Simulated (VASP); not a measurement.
Cr3B4:

```
Cr B
1.0
     0.00000    3.22571    3.22571
     3.22571    0.00000    3.22571
     3.22571    3.22571    0.00000
Cr B
3 4
Direct
  0.50000 0.50000 0.50000
  0.75000 0.75000 0.75000
  0.25000 0.25000 0.25000
  0.90134 0.29598 0.90134
  0.90134 0.90134 0.90134
  0.29598 0.90134 0.90134
  0.90134 0.90134 0.29598
```

The cell was built by a generator and needn't be a form met in nature.

| Quantity | Value |
| --- | --- |
| Program | VASP 6.6.1 |
| Task | relaxation of cell and atoms |
| Functional | PBE |
| Potentials or basis | VASP PAW PBE potentials, release 64 (Cr_pv, B) |
| Cutoff | 520 eV |
| k mesh | 5 × 5 × 5 |
| Occupations | gaussian, width 0.15 eV |
| Spin | collinear spin, ferromagnetic start |
| Starting moments | [3.0, 3.0, 3.0, 0.0, 0.0, 0.0, 0.0] μB |

At the start: pressure 18.3 GPa; volume 9.59 Å³/atom.

Question: Where does the relaxation end?

Answer: Over 9 steps the energy falls by 245.8 meV/atom and the volume is 10.99 Å³/atom (+14.6 %); space group F-43m (No. 216, to 0.05 Å); moment 6.13 μB per cell.

The path:
```csv
step,energy change (eV),largest force (eV/Å),pressure (GPa),volume (Å³)
1,0.0000,6.4042,18.29,67.13
2,6.9784,23.0684,25.41,78.34
3,-1.3683,1.2648,10.56,70.58
4,-1.3491,0.5168,16.20,70.29
5,-1.3570,0.8268,8.75,70.40
6,-1.7157,0.2203,1.29,76.26
7,-1.7168,0.2439,1.08,76.45
8,-1.7171,0.2650,-1.26,77.37
9,-1.7205,0.0356,0.19,76.93
```

Final structure:
```
CELL_PARAMETERS angstrom
0.00000 3.37569 3.37569
3.37569 0.00000 3.37569
3.37569 3.37569 0.00000
ATOMIC_POSITIONS crystal
Cr 0.50000 0.50000 0.50000
Cr 0.75000 0.75000 0.75000
Cr 0.25000 0.25000 0.25000
B 0.91023 0.26930 0.91023
B 0.91023 0.91023 0.91023
B 0.26930 0.91023 0.91023
B 0.91023 0.91023 0.26930
```

The PBE cell relaxation behind this (7 atoms in its input) took 2.9 min of wall time on 4 MPI ranks of Intel Xeon Platinum 8259CL (Skylake/Cascade Lake). Command: `mpirun -np 4 vasp_std > vasp.out`. The host was shared with other jobs.
